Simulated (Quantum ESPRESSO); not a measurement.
Set up this calculation in Quantum ESPRESSO 7.5, as the native input.

```
Task                : Berry-phase polarisation
Functional          : PBE
Potentials or basis : JTH 2.0 PBE
Cutoff              : 707 eV
Density cutoff      : 4245 eV
k mesh              : 6 × 6 × 6
Occupations         : fermi-dirac, width 0.05 eV
Spin                : no spin polarisation
Mixing beta         : 0.5
Most SCF iterations : 120
SCF threshold       : 4e-10 Ry
k points per string : 12 × 12 × 12
```

GaF:

```
Ga F
1.0
     0.00000    2.84624    2.84624
     2.84624    0.00000    2.84624
     2.84624    2.84624    0.00000
Ga F
1 1
Direct
  0.24233 0.25192 0.25643
  0.99996 0.99851 0.99635
```

The cell was built by a generator and needn't be a form met in nature.

The cell isn't the ideal one: atoms moved at random, drawn with an rms of 0.02 Å.

One way to write it, as run:

pw.in

```
&CONTROL
  calculation = 'scf'
  prefix = 'pwscf'
  outdir = './tmp'
  pseudo_dir = './pseudo'
  tprnfor = .true.
  tstress = .true.
  disk_io = 'low'
/
&SYSTEM
  ibrav = 0
  celldm(1) = 8
  nat = 2
  ntyp = 2
  ecutwfc = 52
  ecutrho = 312
  nbnd = 16
  occupations = 'smearing'
  smearing = 'fd'
  degauss = 0.00367493
/
&ELECTRONS
  conv_thr = 4d-10
  electron_maxstep = 120
  mixing_beta = 0.5
/
ATOMIC_SPECIES
Ga    69.7230 Ga.GGA_PBE-JTH.UPF
F     18.9984 F.GGA_PBE-JTH.UPF
CELL_PARAMETERS alat
  0.0000000000000   0.6723267606194   0.6723267606194
  0.6723267606194   0.0000000000000   0.6723267606194
  0.6723267606194   0.6723267606194   0.0000000000000
ATOMIC_POSITIONS crystal
Ga     0.2423270000    0.2519220000    0.2564320000
F     -0.0000440000   -0.0014920000   -0.0036510000
K_POINTS automatic
6 6 6 0 0 0
```

scf2.in

```
&CONTROL
  calculation = 'scf'
  prefix = 'pwscf'
  outdir = './tmp'
  pseudo_dir = './pseudo'
  tprnfor = .true.
  tstress = .true.
  disk_io = 'low'
/
&SYSTEM
  ibrav = 0
  celldm(1) = 8
  nat = 2
  ntyp = 2
  ecutwfc = 52
  ecutrho = 312
  nbnd = 16
  occupations = 'fixed'
/
&ELECTRONS
  conv_thr = 1d-11
  electron_maxstep = 120
  mixing_beta = 0.5
  startingpot = 'file'
  startingwfc = 'file'
/
ATOMIC_SPECIES
Ga    69.7230 Ga.GGA_PBE-JTH.UPF
F     18.9984 F.GGA_PBE-JTH.UPF
CELL_PARAMETERS alat
  0.0000000000000   0.6723267606194   0.6723267606194
  0.6723267606194   0.0000000000000   0.6723267606194
  0.6723267606194   0.6723267606194   0.0000000000000
ATOMIC_POSITIONS crystal
Ga     0.2423270000    0.2519220000    0.2564320000
F     -0.0000440000   -0.0014920000   -0.0036510000
K_POINTS automatic
6 6 6 0 0 0
```

berry1.in

```
&CONTROL
  calculation = 'nscf'
  prefix = 'pwscf'
  outdir = './tmp'
  pseudo_dir = './pseudo'
  disk_io = 'low'
  lberry = .true.
  gdir = 1
  nppstr = 12
/
&SYSTEM
  ibrav = 0
  celldm(1) = 8
  nat = 2
  ntyp = 2
  ecutwfc = 52
  ecutrho = 312
  occupations = 'fixed'
  nosym = .true.
/
&ELECTRONS
  conv_thr = 1d-09
  electron_maxstep = 120
  mixing_beta = 0.5
  diago_david_ndim = 4
  startingwfc = 'random'
/
ATOMIC_SPECIES
Ga    69.7230 Ga.GGA_PBE-JTH.UPF
F     18.9984 F.GGA_PBE-JTH.UPF
CELL_PARAMETERS alat
  0.0000000000000   0.6723267606194   0.6723267606194
  0.6723267606194   0.0000000000000   0.6723267606194
  0.6723267606194   0.6723267606194   0.0000000000000
ATOMIC_POSITIONS crystal
Ga     0.2423270000    0.2519220000    0.2564320000
F     -0.0000440000   -0.0014920000   -0.0036510000
K_POINTS automatic
12 6 6 0 0 0
```

berry2.in

```
&CONTROL
  calculation = 'nscf'
  prefix = 'pwscf'
  outdir = './tmp'
  pseudo_dir = './pseudo'
  disk_io = 'low'
  lberry = .true.
  gdir = 2
  nppstr = 12
/
&SYSTEM
  ibrav = 0
  celldm(1) = 8
  nat = 2
  ntyp = 2
  ecutwfc = 52
  ecutrho = 312
  occupations = 'fixed'
  nosym = .true.
/
&ELECTRONS
  conv_thr = 1d-09
  electron_maxstep = 120
  mixing_beta = 0.5
  diago_david_ndim = 4
  startingwfc = 'random'
/
ATOMIC_SPECIES
Ga    69.7230 Ga.GGA_PBE-JTH.UPF
F     18.9984 F.GGA_PBE-JTH.UPF
CELL_PARAMETERS alat
  0.0000000000000   0.6723267606194   0.6723267606194
  0.6723267606194   0.0000000000000   0.6723267606194
  0.6723267606194   0.6723267606194   0.0000000000000
ATOMIC_POSITIONS crystal
Ga     0.2423270000    0.2519220000    0.2564320000
F     -0.0000440000   -0.0014920000   -0.0036510000
K_POINTS automatic
6 12 6 0 0 0
```

berry3.in

```
&CONTROL
  calculation = 'nscf'
  prefix = 'pwscf'
  outdir = './tmp'
  pseudo_dir = './pseudo'
  disk_io = 'low'
  lberry = .true.
  gdir = 3
  nppstr = 12
/
&SYSTEM
  ibrav = 0
  celldm(1) = 8
  nat = 2
  ntyp = 2
  ecutwfc = 52
  ecutrho = 312
  occupations = 'fixed'
  nosym = .true.
/
&ELECTRONS
  conv_thr = 1d-09
  electron_maxstep = 120
  mixing_beta = 0.5
  diago_david_ndim = 4
  startingwfc = 'random'
/
ATOMIC_SPECIES
Ga    69.7230 Ga.GGA_PBE-JTH.UPF
F     18.9984 F.GGA_PBE-JTH.UPF
CELL_PARAMETERS alat
  0.0000000000000   0.6723267606194   0.6723267606194
  0.6723267606194   0.0000000000000   0.6723267606194
  0.6723267606194   0.6723267606194   0.0000000000000
ATOMIC_POSITIONS crystal
Ga     0.2423270000    0.2519220000    0.2564320000
F     -0.0000440000   -0.0014920000   -0.0036510000
K_POINTS automatic
6 6 12 0 0 0
```

Potentials or basis: JTH 2.0 PBE.

The run is started by

```bash
$ OMP_NUM_THREADS=1 pw.x -in pw.in > pw.out
$ OMP_NUM_THREADS=1 pw.x -in scf2.in > scf2.out
$ OMP_NUM_THREADS=1 pw.x -in berry1.in > berry1.out
$ OMP_NUM_THREADS=1 pw.x -in berry2.in > berry2.out
$ OMP_NUM_THREADS=1 pw.x -in berry3.in > berry3.out
```

It gave:

```json
{"Pressure": "-0.4 GPa", "Largest force": "0.009 eV/Å", "Band gap on the k mesh": "2.27 eV, indirect (least direct gap 2.28 eV)"}
```

Wall time 6.5 min on 1 thread of Intel(R) Xeon(R) Processor @ 2.50GHz (Skylake/Cascade Lake) (shared host), peak memory 0.2 GiB.
